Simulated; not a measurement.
Which starts lead to the lowest KF cell?

Theory: DFT PBE, scalar-relativistic, plane waves, PAW. Each cell gets a short relaxation within its symmetry: 420 eV, a coarse mesh through Γ, smearing of 0.15 eV, at most 16 steps to 0.08 eV/Å and 0.8 GPa. No spin polarisation. Energies are free energies per atom, good to some tens of meV/atom, end volumes are rough, and groups of ends are read at 0.1 Å.

The candidates are structure types from databases with the species swapped and random cells on Wyckoff sites, with guessed sizes.

```csv
#,made from,sites,V start (Å³/atom)
1,random sites (P-3m1),"K 2d, 1b, 1a; F 2c, 2c",28.6
2,GdTe cell (P-6m2),K 1b; F 1e,23.5
3,random sites (P6mm),K 1a; F 1a,28.3
4,random sites (Pmmm),K 1f; F 1d,24.8
5,TmAu cell (Pm-3m),K 1b; F 1a,23.8
6,random sites (Fmm2),K 8b; F 8c,28.8
7,MgSe cell (F-43m),K 4a; F 4d,27.7
8,TmN cell (Fm-3m),K 4a; F 4b,19.5
9,random sites (P4/nmm),K 2a; F 2c,25.0
10,random sites (P6/mmm),K 1a; F 1b,26.8
11,random sites (P-6m2),K 1e; F 1a,26.8
12,random sites (P6/mmm),"K 2c; F 1a, 1b",29.4
13,random sites (P4_2/nnm),K 4f; F 4g,27.0
14,random sites (P6/mmm),K 1b; F 1a,26.2
15,CrAs cell (Pnma),K 4c; F 4c,20.9
16,random sites (Cmme),K 4g; F 4g,27.3
17,random sites (P4/mmm),"K 2e, 1c; F 2h, 1b",28.1
18,LaI cell (P6_3/mmc),K 2a; F 2c,21.0
19,HgF cell (I4/mmm),K 4e; F 4e,22.6
20,random sites (P4/mmm),K 1c; F 1a,27.2
21,RbO cell (Immm),K 4i; F 4g,20.5
22,CsBr cell (Pm-3m),K 1a; F 1b,22.4
23,WC cell (P-6m2),K 1a; F 1f,19.4
24,YCl cell (R-3m),K 6c; F 6c,26.0
25,random sites (P4_132),K 4b; F 4a,28.4
26,ScTe cell (P6_3/mmc),"K 2c, 2a; F 4f",22.3
```

Question: What does the screen give?

Answer: The lowest end has space group Fm-3m (No. 225) and 19.5 Å³/atom; candidates 8 and 16 both fall into it. The lowest start before relaxing, candidate 8, is one of them. 1 other end lies within 0.03 eV/atom of it, so the top isn't resolved yet.

```
 #  E start (eV/atom)  E end (eV/atom)  end group  V end (Å³/atom)       finished  same end as
 8               0.00             0.00      Fm-3m             19.5            yes            -
16               1.17             0.00      Fm-3m             20.0            yes            8
26               0.04             0.02   P6_3/mmc             20.1            yes            -
18               0.33             0.04   P6_3/mmc             19.9            yes            -
15               0.18             0.04       Pnma             20.1            yes           18
 2               0.13             0.06      P-6m2             19.8            yes            -
23               0.07             0.06      P-6m2             19.7            yes            2
19               0.45             0.08     I4/mmm             24.4            yes            -
 7               0.09             0.08      F-43m             26.7            yes            -
21               1.95             0.10       Immm             20.2            yes            -
 5               0.24             0.10      Pm-3m             17.5            yes            -
22               0.19             0.10      Pm-3m             17.6            yes            5
24               1.34             0.14       R-3m             28.0  stopped early            -
 9               0.24             0.15     P4/nmm             22.4            yes            -
 4               0.37             0.17     P4/mmm             29.4            yes            -
20               0.18             0.17     P4/mmm             28.7            yes            4
 6               1.02             0.17     P4/mmm             28.9            yes            4
11               0.49             0.22      P-6m2             36.3            yes            -
25               0.66             0.22     P4_132             42.7            yes            -
17               0.84             0.23     P4/mmm             32.7            yes            -
 1               5.44             0.32   P6_3/mmc             26.3            yes            -
13               0.64             0.49   P4_2/mmc             40.0            yes            -
 3               0.86             0.50     P6/mmm             49.9            yes            -
14               1.03             0.50     P6/mmm             49.3            yes            3
10               0.99             0.53     P6/mmm             43.3            yes            3
12               1.62             1.00     P6/mmm             25.5            yes            -
```

Energies count from the lowest end; groups are read at 0.1 Å. Cells stopped early, at the step cap or the time limit, are upper bounds. Ends are matched loosely, so a merged end can be a slightly distorted copy, and ends listed apart can be strained forms of one structure.

The runs shown took about 5.1 CPU minutes on Arm Neoverse V2, a shared host. Some types were kept out of the candidates beforehand, so the set may lack a known form.
